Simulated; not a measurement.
Level of theory: DFT PBE, scalar-relativistic, plane waves, PAW. Settings: cutoff 420 eV, Γ-centred meshes spaced at most about 0.3 Å⁻¹, and about 0.25 Å⁻¹ or finer for metals (2π included), Gaussian smearing. Spin is collinear in cells that carry moments; the others ran without spin or lost their moments.

These are static total energies at zero pressure.

Two forms of Ti₄Bi₂Te were relaxed alike.

A. (no moments)

```
Ti Bi Te
1.0
    -5.25160    5.25160    2.73182
     5.25160   -5.25160    2.73182
     5.25160    5.25160   -2.73182
Ti Bi Te
8 4 2
Cartesian
  2.2117 0.9594 0.0000
  0.9594 2.2117 2.7318
  0.9594 8.2915 0.0000
  3.0399 6.2110 0.0000
  2.2117 -0.9594 2.7318
  4.2923 -3.0399 2.7318
  3.0399 4.2923 2.7318
  4.2923 3.0399 0.0000
  6.6853 1.4337 0.0000
  3.8179 1.4337 2.7318
  1.4337 3.8179 0.0000
  -1.4337 3.8179 2.7318
  0.0000 0.0000 1.3659
  0.0000 0.0000 4.0977
```

B. (parallel moments up to 0.6 μB)

```
Ti Bi Te
1.0
     3.96369    0.00000    0.00000
     0.00000    3.96369    0.00000
     0.00000    0.00000   10.03922
Ti Bi Te
4 2 1
Direct
  0.50000 0.50000 0.00000
  0.00000 0.00000 0.00000
  0.50000 0.00000 0.28885
  0.00000 0.50000 0.71115
  0.50000 0.00000 0.78781
  0.00000 0.50000 0.21219
  0.50000 0.50000 0.50000
```

Question: Which would you expect to be lower, and how large is the difference?

Answer: B is lower, by 73 meV/atom. A has space group I4/mcm (No. 140), 21.5 Å³/atom and no gap on its mesh; B has space group P-4m2 (No. 115), 22.5 Å³/atom and no gap. Counting Bi or Ti atoms around Te (for each partner element, those within 1.25 times its shortest distance or 1.15 times the sum of covalent radii, where it is the nearest in units of that sum or under 1.3; a plus sign parts groups by distance over the sum of covalent radii), A has Te 8 and B has Te 4+4. A holds Te–Te chains (shortest 2.73 Å); in B the shortest Te–Te distance is 3.96 Å. Their magnetic states differ too, which can make part of the margin. The lower one is the more open, so pressure narrows the difference. Both come from invented guesses. The lowest form computed isn't among them: it has space group I-42d (No. 122), 21.0 Å³/atom and lies 47 meV/atom below the best shown.

Spin–orbit coupling, which can matter for Bi and Te, is left out. The magnetic state reached may not be the lowest. Cells relaxed within their symmetry can be saddle points. Some structure types and database cells were kept out of the candidates from the start, so a known form may be missing.
